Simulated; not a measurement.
Molecular dynamics on a 2×2×1 supercell (16 atoms) of Cd2TeO (ordering on zincblende), relaxed with r2SCAN. Forces come from r2SCAN: Langevin thermostat and barostat (NPT), 200 K, steps of 2 fs. Computed, non-magnetic; the trajectory is short and the cell small, so nothing here is a converged average. The structure comes from a prototype and may be hypothetical.

```yaml
crystal:
  lattice:
    - [8.4102701457, 0.0, 0.0]
    - [0.0, 8.4102701457, 0.0]
    - [0.0, 0.0, 5.4007118079]
  atoms:
    - { symbol: O, position: [0.0, 0.0, 0.0] }
    - { symbol: Cd, position: [0.0, 0.25, 0.8398944582] }
    - { symbol: Te, position: [0.25, 0.25, 0.5] }
    - { symbol: Cd, position: [0.25, 0.0, 0.1601055418] }
    - { symbol: O, position: [0.0, 0.5, 0.0] }
    - { symbol: Cd, position: [0.0, 0.75, 0.8398944582] }
    - { symbol: Te, position: [0.25, 0.75, 0.5] }
    - { symbol: Cd, position: [0.25, 0.5, 0.1601055418] }
    - { symbol: O, position: [0.5, 0.0, 0.0] }
    - { symbol: Cd, position: [0.5, 0.25, 0.8398944582] }
    - { symbol: Te, position: [0.75, 0.25, 0.5] }
    - { symbol: Cd, position: [0.75, 0.0, 0.1601055418] }
    - { symbol: O, position: [0.5, 0.5, 0.0] }
    - { symbol: Cd, position: [0.5, 0.75, 0.8398944582] }
    - { symbol: Te, position: [0.75, 0.75, 0.5] }
    - { symbol: Cd, position: [0.75, 0.5, 0.1601055418] }
kpoints:
  mp_grid: { grid: [2, 2, 2] }
hamiltonian:
  xc: r2scan
scf:
  occupations: { method: fermi_dirac, width: 0.02 }
md:
  ensemble: npt_langevin
  temperature: 200
  timestep: 2.0
  n_steps: 20
  initial_velocities: maxwell_boltzmann
  seed: 4399
```

Command: `dft run input.yaml --threads 4 --pin off --max-ram 3686MiB --backend cpu --events-out ev --progress --plain --runs-dir out`. Wall time 5.6 min on 4 threads of Intel(R) Xeon(R) Platinum 8375C CPU @ 2.90GHz (Ice Lake) (shared host); peak host memory 2.7 GiB.

```
step  t (fs)  T (K)  free energy F from step 0 (meV/atom)  kinetic energy (meV/atom)  pressure (GPa)  volume (Å³/atom)  largest force (eV/Å)
   0       0    188                                   0.0                       24.2            0.30             23.88                  0.02
   1       2    174                                   0.2                       22.5            0.29             23.88                  0.15
   2       4    154                                   0.6                       19.9            0.25             23.89                  0.29
   3       6    145                                   1.3                       18.7            0.22             23.90                  0.41
   4       8    140                                   2.1                       18.1            0.18             23.92                  0.54
   5      10    126                                   3.1                       16.3            0.13             23.95                  0.66
   6      12    131                                   4.1                       17.0            0.08             23.97                  0.76
   7      14    125                                   4.9                       16.2            0.03             23.99                  0.82
   8      16    109                                   5.7                       14.1           -0.01             24.01                  0.86
   9      18    102                                   6.1                       13.2           -0.05             24.02                  0.86
  10      20    106                                   6.3                       13.7           -0.10             24.04                  0.83
  11      22    107                                   6.4                       13.8           -0.17             24.06                  0.78
  12      24    115                                   6.4                       14.9           -0.24             24.09                  0.72
  13      26    127                                   6.4                       16.4           -0.33             24.12                  0.65
  14      28    121                                   6.4                       15.6           -0.43             24.15                  0.60
  15      30    118                                   6.5                       15.2           -0.52             24.18                  0.54
  16      32    129                                   6.6                       16.6           -0.62             24.22                  0.48
  17      34    142                                   6.8                       18.4           -0.73             24.26                  0.50
  18      36    145                                   7.0                       18.7           -0.81             24.29                  0.51
  19      38    134                                   7.3                       17.3           -0.88             24.31                  0.52
  20      40    120                                   7.6                       15.6           -0.93             24.33                  0.54
```

The temperature starts at 188 K, is lowest at step 9 (102 K, 18 fs) and ends at 120 K. The thermostat hasn't had time to restore it. The atoms start on their lattice sites with kinetic energy alone, so much of it first passes into potential energy.

Positions (Å) and forces (eV/Å) at step 20:
```
cell (Å): 8.463 0.000 0.000; 0.000 8.463 0.000; 0.000 0.000 5.435
O   -0.014   0.061   0.010     0.037  -0.161  -0.080
Cd   0.027   2.159   4.513    -0.080  -0.114  -0.034
Te   2.125   2.110   2.668     0.034   0.175   0.026
Cd   2.093  -0.057   0.924    -0.016   0.248  -0.186
O    0.009   4.248  -0.026    -0.064   0.062   0.030
Cd  -0.004   6.388   4.660    -0.121   0.044  -0.270
Te   2.087   6.357   2.759     0.070  -0.376   0.091
Cd   2.116   4.251   0.821     0.000  -0.038   0.232
O    4.180  -0.022   0.000     0.171  -0.030   0.016
Cd   4.229   2.087   4.572    -0.158  -0.174  -0.059
Te   6.310   2.107   2.720     0.160   0.034  -0.132
Cd   6.341  -0.020   0.835    -0.106   0.351  -0.004
O    4.205   4.153  -0.033     0.151   0.475   0.083
Cd   4.231   6.339   4.604     0.128  -0.101  -0.277
Te   6.376   6.364   2.631    -0.111  -0.170   0.495
Cd   6.355   4.238   0.841    -0.095  -0.226   0.068
```

Overlapping bands make a metal at that level, for which these meshes are coarse; small forces, stresses and energy differences are uncertain. A small overlap in a semilocal functional can be an artefact that a hybrid or GW lifts.
